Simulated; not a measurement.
**SnCl2: the cell at several levels of theory**

An exercise on one series of results from a longer session: the logs are not shown, and one member is left open.

Code: an electronic-structure code. PAW datasets, plane waves, zero pressure. Spin-unpolarised throughout. Whether this structure exists isn't addressed.

## The system as given

The sheet's in-plane cell has a = 3.498 Å, b = 3.498 Å (γ = 120.0°), and its outermost atoms lie 2.84 Å apart along the normal. Around Sn lie 6 Cl at 2.47 Å; around Cl lie 3 Sn at 2.47 Å.

Structure file:

```
CELL_PARAMETERS angstrom
3.49766 0.00000 0.00000
-1.74883 3.02906 0.00000
0.00000 0.00000 18.00000
ATOMIC_POSITIONS crystal
Sn 0.00000 0.00000 0.50000
Cl 0.33333 0.66667 0.57896
Cl 0.66667 0.33333 0.42104
```
The sheet repeats along a and b alone.

The first run:

File input.yaml:

```yaml
crystal:
  lattice:
    - [3.4976588, 0.0, 0.0]
    - [-1.7488294, 3.0290613746, 0.0]
    - [0.0, 0.0, 18.0]
  atoms:
    - { symbol: Sn, position: [0.0, 0.0, 0.5] }
    - { symbol: Cl, position: [0.3333333333, 0.6666666667, 0.5789573211] }
    - { symbol: Cl, position: [0.6666666667, 0.3333333333, 0.4210426789] }
  periodic: [true, true, false]
kpoints:
  mp_grid: { grid: [12, 12, 1] }
hamiltonian:
  xc: pbe
scf:
  occupations: { method: fermi_dirac, width: 0.02 }
relax:
  f_tol: 0.005
  cell: {}
```

Steps of the session up to this table: PBE: cell and atoms; Relaxing with r2SCAN; Relaxation with PBEsol; Relaxing with LDA; Relaxing with HSE06.

One of the session's tables, all rows but one given; the rest of the session is left out.

It belongs to the step «The cells side by side». 

```
 level  a (Å)  area (Å²/atom)
   PBE  4.292           5.318
r2SCAN  4.257           5.231
PBEsol  4.205           5.105
   LDA      ?               ?
 HSE06  4.298           5.333
```

**Question.** Estimate the row for LDA.

As computed: a (Å): 4.140; area (Å²/atom): 4.948. In the column «a (Å)» it is the lowest.

LDA gives the smallest cell and HSE06 the largest; they differ by 7.8 % in area, a mean of 3.8 % in length. LDA's area lies 7.0 % below PBE's. The meshes differ: PBE 12×12×1, r2SCAN 6×6×1, PBEsol 6×6×1, LDA 6×6×1, HSE06 6×6×1.

To keep in mind: Warnings in the runs' records: band table not solved further, slab cell height set, xc potential rough in thin density.

Wall-clock times with 3 atoms in the input: PBEsol relaxation, 8.1 s; LDA relaxation, 9.7 s; r2SCAN relaxation, 28 s; PBE relaxation, 42 s; HSE06 relaxation, 2.3 min. They ran on one NVIDIA H100 GPU, with 2 threads of AMD EPYC 7R13 (Zen 3). This isn't a like-for-like benchmark. The hosts were shared with other jobs. The program was a development build.
